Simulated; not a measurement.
Structure: Y3GaN4 as one 8-atom ordering (P3m1) on the wurtzite lattice, at its r2SCAN minimum. Space group P3m1 (No. 156), trigonal; a = 3.751 Å, c = 10.781 Å in the conventional setting, 16.42 Å³ an atom. Ga is surrounded by 4 N at 1.91–2.20 Å; Y is surrounded by 4 N at 2.24–2.29 Å; Y is surrounded by 5 N at 2.21–2.70 Å; Y is surrounded by 4 N at 2.25–2.31 Å; N is surrounded by 1 Ga at 1.91 Å and 3 Y at 2.21 Å; N is surrounded by 4 Y at 2.25–2.29 Å; N is surrounded by 4 Y at 2.24–2.31 Å; N is surrounded by 3 Ga at 2.20 Å and 2 Y at 2.31–2.70 Å.

```cif
data_structure
_symmetry_space_group_name_H-M 'P 1'
_symmetry_Int_Tables_number 1
_cell_length_a 3.7508
_cell_length_b 3.7508
_cell_length_c 10.7808
_cell_angle_alpha 90.000
_cell_angle_beta 90.000
_cell_angle_gamma 120.000
_cell_volume 131.35
loop_
_atom_site_label
_atom_site_type_symbol
_atom_site_fract_x
_atom_site_fract_y
_atom_site_fract_z
_atom_site_occupancy
Ga1 Ga 0.33333 0.66667 0.00369 1
Y1 Y 0.33333 0.66667 0.48639 1
Y2 Y 0.66667 0.33333 0.22032 1
Y3 Y 0.66667 0.33333 0.75547 1
N1 N 0.33333 0.66667 0.18079 1
N2 N 0.33333 0.66667 0.69897 1
N3 N 0.66667 0.33333 0.43428 1
N4 N 0.66667 0.33333 0.97010 1
```

The questions ask for values computed with a PAW code on this geometry. These are computed values for a non-magnetic cell that may be hypothetical; none is a measurement.

Given (12×12×4 mesh): With PBE the valence top lies at L and the conduction bottom at Γ, 0.90 eV higher; the smallest vertical gap, at Γ, is 1.36 eV.

Question: What does PBE+SOC give for the gap (12×12×4 mesh)?

Answer: The PBE+SOC gap is indirect, 0.89 eV (L to Γ), below the direct gap of 1.36 eV at Γ. The gap differs by -0.01 eV from PBE's.

Question: What does r2SCAN give for the gap (12×12×4 mesh)?

Answer: The r2SCAN gap is indirect, 1.15 eV (L to Γ), below the direct gap of 1.62 eV at Γ. The gap differs by +0.25 eV from PBE's.

Question: What does HSE06 give for the gap (6×6×2 mesh)?

Answer: HSE06 gives an indirect gap of 1.80 eV, from L to Γ; the least direct gap is 2.25 eV at Γ. The gap differs by +0.90 eV from PBE's.

Question: What does PBE0 give for the gap (6×6×2 mesh)?

Answer: PBE0 gives an indirect gap of 2.47 eV, from L to Γ; the least direct gap is 2.91 eV at Γ. The gap differs by +1.57 eV from PBE's.

Question: Roughly how does the cost of the PBE0 run (6×6×2) compare with r2SCAN's (12×12×4)?

Answer: About 6 times as much (7 core-minutes against 70 core-seconds, on 4 threads of Arm Neoverse V2, on a shared host).

Question: What do these levels agree on?

Answer: r2SCAN covers 28 % of the step from PBE to HSE06, while HSE06 needs about 6 times r2SCAN's rough cost (on a coarser mesh). For gaps to 0.1 eV, spin-orbit coupling (up to 0.01 eV here) can be left out. All these functionals give a gap of the same kind, indirect.

Only the levels marked +SOC include spin-orbit coupling.
